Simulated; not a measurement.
A single-point calculation of a 12-atom cell of HfTiO₄ built on polar orthorhombic HfO2 (relaxed group Pc) with a PAW code, at the level PBE+SOC. The geometry is the r2SCAN minimum.

```yaml
crystal:
  lattice:
    - [4.8406462639, 0.0, -0.2125960772]
    - [0.0, 5.3276295657, 0.0]
    - [-0.2144066993, 0.0, 4.9983655007]
  atoms:
    - { symbol: Hf, position: [0.2723149709, 0.7231461151, 0.2221105934] }
    - { symbol: Hf, position: [0.2723149709, 0.2768538849, 0.7221105934] }
    - { symbol: Ti, position: [0.7566382002, 0.1885376462, 0.2092998689] }
    - { symbol: Ti, position: [0.7566382002, 0.8114623538, 0.7092998689] }
    - { symbol: O, position: [0.026715297, 0.3889705477, 0.3749390946] }
    - { symbol: O, position: [0.026715297, 0.6110294523, 0.8749390946] }
    - { symbol: O, position: [0.4915577074, 0.0621502111, 0.4599385619] }
    - { symbol: O, position: [0.4915577074, 0.9378497889, 0.9599385619] }
    - { symbol: O, position: [0.4973322583, 0.4206165912, 1.0571431144] }
    - { symbol: O, position: [0.4973322583, 0.5793834088, 0.5571431144] }
    - { symbol: O, position: [0.9554415662, 0.8916770254, 0.4025687668] }
    - { symbol: O, position: [0.9554415662, 0.1083229746, 0.9025687668] }
kpoints:
  mp_grid: { grid: [6, 6, 6] }
  band_path:
    path:
      - [0.0, 0.0, 0.0]
      - [0.0, 0.5, 0.0]
      - [0.0, 0.5, 0.5]
      - [0.0, 0.0, 0.5]
      - [-0.5, 0.0, 0.5]
      - [-0.5, 0.5, 0.5]
      - [-0.5, 0.5, 0.0]
      - [-0.5, 0.0, 0.0]
      - [0.447917, 0.0, 0.458333]
    npoints: 1
hamiltonian:
  xc: pbe
scf:
  occupations: { method: fixed }
  n_extra_bands: 14
magnetization:
  noncollinear: true
  spin_orbit: true
output:
  forces: true
  stress: true
  eigenvalues: true
```

In the abridged output below, numbers in square brackets stand for lines, or ends of lines, that were taken out.
```
scf.n_extra_bands = 14 over 124 filled bands (N_el = 124.0): the run solves 138 bands
Functional definition: PBE
Crystal: 12 atoms, lattice volume = 128.661 Å³
Basis set: ecut = 420 eV, 2485 PW (Γ)
Symmetry: 2 space group operations + 2 with time reversal
Magnetic group: BNS 7.25 (UNI 32)
k-points: 80 of 216 (time reversal used)
SCF 1 converged in 12 iterations: F = -41037.846616 eV  dr2 = 7.11e-8
Free energy (F): -41037.846616 eV
[1]
--- Forces (eV/Å), atoms counted from 1 ---
[2]
--- Stress (GPa, compression-positive) ---
[3]
--- Band table (eV; the first three rows and the last of 80) ---
[4]
```

The rows of the band table are 0: (0, 0, 0) = Γ, 1: (0, 0, 1/6), 2: (0, 0, 1/3), 79: (-1/2, -1/2, -1/2) = E.

**Question.** Give the withheld lines. They hold the stress, the forces, the Fermi energy and the band table.

**Answer.**
```
[1]
Fermi energy:    11.908954 eV
[2]
  atom   1  Hf      0.00551      0.07943      0.01294
  atom   2  Hf      0.00551    -0.07943      0.01294
  atom   3  Ti      0.00816    -0.01624      0.00870
  atom   4  Ti      0.00816      0.01624      0.00870
  atom   5  O       0.00842      0.08385    -0.00925
  atom   6  O       0.00842    -0.08385    -0.00925
  atom   7  O     -0.04889    -0.00720    -0.02962
  atom   8  O     -0.04889      0.00720    -0.02962
  atom   9  O       0.02571      0.07914      0.01497
  atom  10  O       0.02571    -0.07914      0.01497
  atom  11  O       0.00108    -0.02588      0.00226
  atom  12  O       0.00108      0.02588      0.00226
[3]
        5.423845       0.000000       0.071821
        0.000000       5.330120       0.000000
        0.071821       0.000000       5.273491
  P = ⅓ Tr σ = 5.3425 GPa (53.425 kbar)
[4]
  k-point 0: bands = […, 11.5600, 11.5600, 11.8072, 11.8072, 11.8442, 11.8442, 11.9090, 11.9090, 15.3440, 15.3440, 15.4512, 15.4512, 15.6286, 15.6286, …]
  k-point 1: bands = […, 11.4721, 11.4735, 11.7850, 11.7860, 11.8468, 11.8504, 11.8753, 11.8754, 15.3260, 15.3296, 15.4450, 15.4625, 15.6374, 15.6390, …]
  k-point 2: bands = […, 11.4189, 11.4269, 11.7160, 11.7265, 11.7419, 11.7436, 11.8015, 11.8063, 15.3166, 15.3293, 15.3876, 15.4036, 15.7260, 15.7308, …]
  k-point 79: bands = […, 11.1062, 11.1062, 11.1346, 11.1346, 11.4176, 11.4176, 11.4250, 11.4250, 15.1486, 15.1486, 15.1629, 15.1629, 15.6439, 15.6439, …]
```
The trailing digits, and the zero of the energies, depend on the potentials and thresholds.

**Question.** It ran on 1 × NVIDIA H100 80GB HBM3 with 2 threads of AMD EPYC 7R13 Processor (Zen 3), with other jobs on the host, load about 0.8 per core. About how long did it take, and what peak of host memory did it reach?

**Answer.** About 24 s, with a peak of 1.2 GiB.

Computed, not measured; no magnetism was allowed, and whether the structure is a known phase isn't checked.
